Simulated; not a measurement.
The calculation used DFT PBE, scalar-relativistic, plane waves, PAW. All cells share a 420 eV cutoff and Γ-centred k meshes spaced about 0.3 Å⁻¹ or finer (0.25 for metals, 2π included). Collinear spin where magnetic atoms keep a moment.

This relaxed MoCl cell comes from a structure search over trial cells. It has no moments.

```xyz
4
Lattice="1.4989 0.8654 10.0749 -1.4989 0.8654 10.0749 0.0000 -1.7308 10.0749" Properties=species:S:1:pos:R:3 pbc="T T T"
Mo    0.0000    0.0000    6.2353
Mo    0.0000    0.0000   23.9893
Cl    0.0000    0.0000   18.0632
Cl    0.0000    0.0000   12.1615
```

Wave vectors count in units of this cell's reciprocal vectors.

Question: Is this structure dynamically stable, and if not, what does it turn into?

Answer: No. The phonons at Γ go imaginary, to 84i cm⁻¹ at q = (0.00, 0.00, 0.00). (Phonon run: 12×12×12 k mesh, Gaussian smearing of 0.10 eV.) With atoms moved at random and symmetry off, it falls by 246 meV/atom into C2/m (No. 12). Conventional cell: a = 5.483 Å, b = 3.166 Å, c = 9.602 Å, β = 91.1°. Mo has 3 Cl at 2.54 Å and 3 Mo at 2.62 Å; around Cl lie 3 Mo at 2.54 Å.

```yaml
crystal:
  lattice:
    - [2.74155, -1.58302, 0.00000]
    - [2.74155, 1.58302, 0.00000]
    - [-0.17840, 0.00000, 9.60062]
  atoms:
    - { symbol: Mo, position: [0.33645, 0.33645, 0.59755] }
    - { symbol: Mo, position: [0.66355, 0.66355, 0.40245] }
    - { symbol: Cl, position: [0.67575, 0.67575, 0.78098] }
    - { symbol: Cl, position: [0.32425, 0.32425, 0.21902] }
```

No dispersion correction is applied, so the spacing and binding between layers, chains or molecules are poorly described. Phonons of metals hang on the k mesh and the smearing.

Wall time of the runs, where recorded: PBE cell relaxation (2 runs, 4 atoms), 49 s to 12 min each on 1 to 4 threads; PBE phonon run, 12 min on 3 threads. They ran on Arm Neoverse V2. Launch command of the longest: `dft run input.yaml --threads 3 --pin off --max-ram 7680MiB --backend cpu --events-out ev --progress --plain --runs-dir out`. The times give a sense of scale, and aren't a controlled comparison. The hosts were shared, so the times are rough. The program was a development build.
